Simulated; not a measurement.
**CdBr2: the band gap up the ladder of functionals**

An exercise on one series of results from a longer session: the logs are not shown, and one member is left open.

The runs shown are made with an electronic-structure code. PAW datasets, plane waves. Note: simulated data, non-magnetic, for a generated structure that need not be the stable one.

## Starting point

The cell was relaxed beforehand with r2SCAN.

The symmetry is Fm-3m (No. 225, cubic); a = 6.941 Å in the conventional setting, 27.86 Å³ an atom. Around Cd lie 8 Br at 3.01 Å; around Br lie 4 Cd at 3.01 Å.

The structure in full:

Space group Fm-3m (No. 225). a = 6.941 Å, b = 6.941 Å, c = 6.941 Å, α = 90.00°, β = 90.00°, γ = 90.00°
```tsv
atom	site	symmetry	x	y	z
Cd	4a	m-3m	0.0000	0.0000	0.0000
Br	8c	-43m	0.2500	0.7500	0.7500
```

Set-up of the first run:

input.yaml reads:

```yaml
crystal:
  lattice:
    - [0.0, 3.4704294229, 3.4704294229]
    - [3.4704294229, 0.0, 3.4704294229]
    - [3.4704294229, 3.4704294229, 0.0]
  atoms:
    - { symbol: Cd, position: [0.0, 0.0, 0.0] }
    - { symbol: Br, position: [0.25, 0.25, 0.25] }
    - { symbol: Br, position: [0.75, 0.75, 0.75] }
kpoints:
  mp_grid: { grid: [6, 6, 6] }
  band_path:
    path:
      - [[0.0, 0.0, 0.0], [0.5, 3.066080707686e-17, 0.5], [0.625, 0.25, 0.625]]
      - [[0.375, 0.375, 0.75], [0.0, 0.0, 0.0], [0.5, 0.5, 0.5], [0.5, 0.25, 0.75], [0.5, 3.066080707686e-17, 0.5]]
    npoints: 10
hamiltonian:
  xc: pbe
scf:
  occupations: { method: fermi_dirac, width: 0.02 }
  n_extra_bands: 4
output:
  forces: true
  stress: true
  eigenvalues: true
```

Started as:

```console
$ dft run input.yaml --threads 2 --pin off --max-ram 2211MiB --backend cpu --events-out ev --progress --plain --runs-dir out
```

Steps of the session up to this table: Band structure with PBE; Single point with r2SCAN; HSE06; PBE+SOC; Single point with PBE0; Single point with LDA; Quasiparticle levels, G0W0@PBE; G0W0 on PBE; Single point with DDH-PBE0; HSE06+SOC at the same geometry; r2SCAN0 at the same geometry; Hartree-Fock.

One table of the session follows, with a row left open; its other results are not shown here.

```
                     level  gap (eV)
                       PBE      0.31
                    r2SCAN      0.93
                     HSE06      1.41
                   PBE+SOC         ?
                      PBE0      2.07
                       LDA      0.00
G0W0@PBE (249 empty bands)      1.27
G0W0@PBE (619 empty bands)      1.33
                  DDH-PBE0      1.48
                 HSE06+SOC      1.38
                   r2SCAN0      2.47
              Hartree-Fock      8.36
```

Estimate the missing values for PBE+SOC.

The run gave: gap (eV): 0.29. In the column «gap (eV)» it lies between LDA (0.00) and PBE (0.31).

Meshes: PBE 6×6×6, r2SCAN 6×6×6, HSE06 4×4×4, PBE+SOC 6×6×6, PBE0 4×4×4, LDA 6×6×6, DDH-PBE0 4×4×4, HSE06+SOC 4×4×4, r2SCAN0 4×4×4, Hartree-Fock 4×4×4

Against G0W0@PBE, PBE is short by 1.02 eV, at 24 % of it, and r2SCAN 69 %. PBE0 lies 0.66 eV above HSE06, which differs from it by screening the long-range exchange. Hartree-Fock lies above G0W0@PBE by 7.0 eV. The G0W0 figures hold for the stated bands, cutoff and mesh and aren't extrapolated.

To keep in mind: Warnings in the runs' records: stress exchange threshold loose, stress scf threshold loose.

Run times: 12 timed runs behind this (inputs of 3 atoms) needed 1.1 s to 8.4 min of wall time each (median 39 s), on 2 threads of Arm Neoverse V2. Of these: LDA single point, 1.1 s; PBE band structure, 1.9 s; r2SCAN single point, 3.2 s; HSE06 single point, 33 s; PBE0 single point, 33 s; r2SCAN0 single point, 51 s. Each time covers all that its run computed. The hosts were shared, and the program was a development build.
